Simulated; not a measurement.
In2AsN, ordered on the wurtzite lattice (P3m1) with 8 atoms a cell was put through the program (plane waves). The geometry is the r2SCAN minimum.

The cell:
```
CELL_PARAMETERS angstrom
3.91644 0.00000 0.00000
-1.95822 3.39173 0.00000
0.00000 0.00000 12.91492
ATOMIC_POSITIONS crystal
N 0.66667 0.33333 0.97994
As 0.66667 0.33333 0.51650
N 0.33333 0.66667 0.77491
As 0.33333 0.66667 0.22545
In 0.66667 0.33333 0.81336
In 0.66667 0.33333 0.31447
In 0.33333 0.66667 0.60627
In 0.33333 0.66667 0.01910
```

Output, abridged:
```
scf.n_extra_bands = 6 over 46 filled bands (N_el = 92.0): the run solves 52 bands
Crystal: 8 atoms, lattice volume = 171.555 Å³
Basis set: ecut = 500 eV, 4349 PW (Γ)
Bands: 52, of which v1, the nominal top of the filled ones, is band 46 counted from 1 (45 counted from 0)
Symmetry: 6 space group operations
Space group: P3m1 (ITA 156)
k-points: 38 of 288 (time reversal used)
preconditioner: auto → LDOS  [σ=0.020 eV  ℏωp=24.1 eV  β→1.0]
SCF 1 converged in 9 iterations: F = -32946.111230 eV  dr2 = 6.42e-8
NSCF: frozen V_eff on 7 k-points
SCF converged after 9 iterations
Free energy (F): -32946.111230 eV
Internal energy: -32946.110467 eV  (E = F + TS)
E sigma→0 (E₀):  -32946.110849 eV
Entropy (-TS):   -0.000764 eV (-0.095 meV/atom)
Fermi energy:    9.002252 eV
--- Per-component energies (eV) ---
  E_band       = -683.575003
  E_kinetic    = 1435.345908
  E_local      = -9155.203825
  E_nonlocal   = 225.491747
  E_hartree    = 4191.124453
  E_xc         = -1067.851173
  E_vxc        = -759.454343
  E_paw        = -20696.906865
  E_vpaw       = -859.628352
  E_vtau       = 47.619914
  E_ewald      = -7878.999005
  E_core_change = 0.888239
  E_smearing   = -0.000764
--- Forces (eV/Å), atoms counted from 1 ---
  atom   1  N       0.00000      0.00000      0.01466
  atom   2  As      0.00000      0.00000    -0.00647
  atom   3  N       0.00000      0.00000    -0.00778
  atom   4  As      0.00000      0.00000      0.00244
  atom   5  In      0.00000      0.00000    -0.00199
  atom   6  In      0.00000      0.00000      0.00206
  atom   7  In      0.00000      0.00000      0.01822
  atom   8  In      0.00000      0.00000    -0.02122
--- Stress (GPa, compression-positive) ---
       -0.041815       0.000000       0.000000
        0.000000      -0.041815       0.000000
        0.000000       0.000000       0.014744
  P = ⅓ Tr σ = -0.0230 GPa (-0.230 kbar)
--- Band table (eV; the first three rows and the last of 38) ---
  k-point 0: bands = […, 7.1168, 7.3620, 7.6929, 8.8360, 8.8360, 9.3068, 9.3068, 9.3548, 11.4171, 12.0739, …]
  k-point 1: bands = […, 7.1139, 7.1139, 8.7940, 8.8411, 8.8411, 9.1945, 9.3040, 9.3040, 10.9452, 12.0715, …]
  k-point 2: bands = […, 7.0608, 7.6206, 7.8956, 8.2389, 8.6870, 8.8269, 9.1843, 9.6586, 11.6775, 12.4984, …]
  k-point 37: bands = […, 5.6418, 5.8856, 5.9511, 6.0961, 6.4620, 6.5939, 11.4884, 11.5041, 11.6712, 12.8326, …]
```

bands.tsv, columns around the gap (it counts bands from 0):
```tsv
# k_distance	band_41	band_42	band_43	band_44	band_45	band_46	band_47	band_48	band_49
# fermi_ev = 9.002252
# [0, 0, 0] at k_distance = 0.000000
# [0.5, 0, 0] at k_distance = 0.926250
# [0.3333333333, 0.3333333333, 0] at k_distance = 1.461021
# [0, 0, 0.5] at k_distance = 2.557876
# [0.5, 0, 0.5] at k_distance = 3.484126
# [0.3333333333, 0.3333333333, 0.5] at k_distance = 4.018897
# [0, 0.1666666667, 0] at k_distance = 4.871222
# levels_relative_to = fermi_ev
0.000	-1.640	-1.309	-0.166	-0.166	0.305	0.305	0.353	2.415	3.072
0.926	-2.702	-2.523	-2.402	-1.738	-1.094	1.319	1.577	1.986	2.329
1.461	-3.379	-3.289	-2.890	-2.141	-2.068	2.365	2.416	2.496	3.519
2.558	-1.888	-0.208	-0.161	-0.161	0.192	0.302	0.302	1.943	3.069
3.484	-2.729	-2.582	-2.081	-1.679	-1.135	1.023	1.530	2.168	2.557
4.019	-3.117	-3.051	-2.906	-2.540	-2.408	2.486	2.502	2.669	3.830
4.871	-1.874	-1.723	-1.379	-0.672	-0.124	0.018	1.235	2.796	3.515
```
In order the rows are Γ, M, K, A, L, H, Γ–M (0.33).

**Question.** Write the input file that gave this output.

**Answer.**
```yaml
crystal:
  # lattice and atoms as above
kpoints:
  mp_grid: { grid: [12, 12, 2] }
  band_path:
    path:
      - [0.0, 0.0, 0.0]
      - [0.5, 0.0, 0.0]
      - [0.3333333333, 0.3333333333, 0.0]
      - [0.0, 0.0, 0.5]
      - [0.5, 0.0, 0.5]
      - [0.3333333333, 0.3333333333, 0.5]
      - [0.0, 0.1666666667, 0.0]
    npoints: 1
hamiltonian:
  xc: r2scan
scf:
  occupations: { method: fermi_dirac, width: 0.02 }
  n_extra_bands: 6
output:
  forces: true
  stress: true
  eigenvalues: true
```
The term E_vtau belongs to a meta-GGA, which reads the kinetic-energy density. There is no exchange loop, so no exact exchange. The stress vanishes on a cell relaxed with r2SCAN. A single point prints forces and stress when the output block asks for them. Close relatives of this functional can't be ruled out from these lines alone. Keys that aren't typed take their defaults; thresholds and the kind of smearing can't be read off these lines.

r2SCAN gives no gap: the lowest nominally empty band dips 0.42 eV below the top of the last filled one (its bottom at K–Γ (0.75 of the way from K), the top at Γ), so the cell is a metal or semimetal at this level.

Run as `dft run input.yaml --threads 4 --pin off --max-ram 6451MiB --backend cpu --events-out ev --progress --plain --runs-dir out`. It took 24 s on 4 threads of Arm Neoverse V1, on a shared host; peak host memory 0.98 GiB.

No spin polarisation. The prototype was imposed, so other structures may be more stable.

The runs are scalar-relativistic, without spin-orbit coupling.

Where bands overlap, v1 and c1 are numbered by the electron count and aren't everywhere filled or empty.
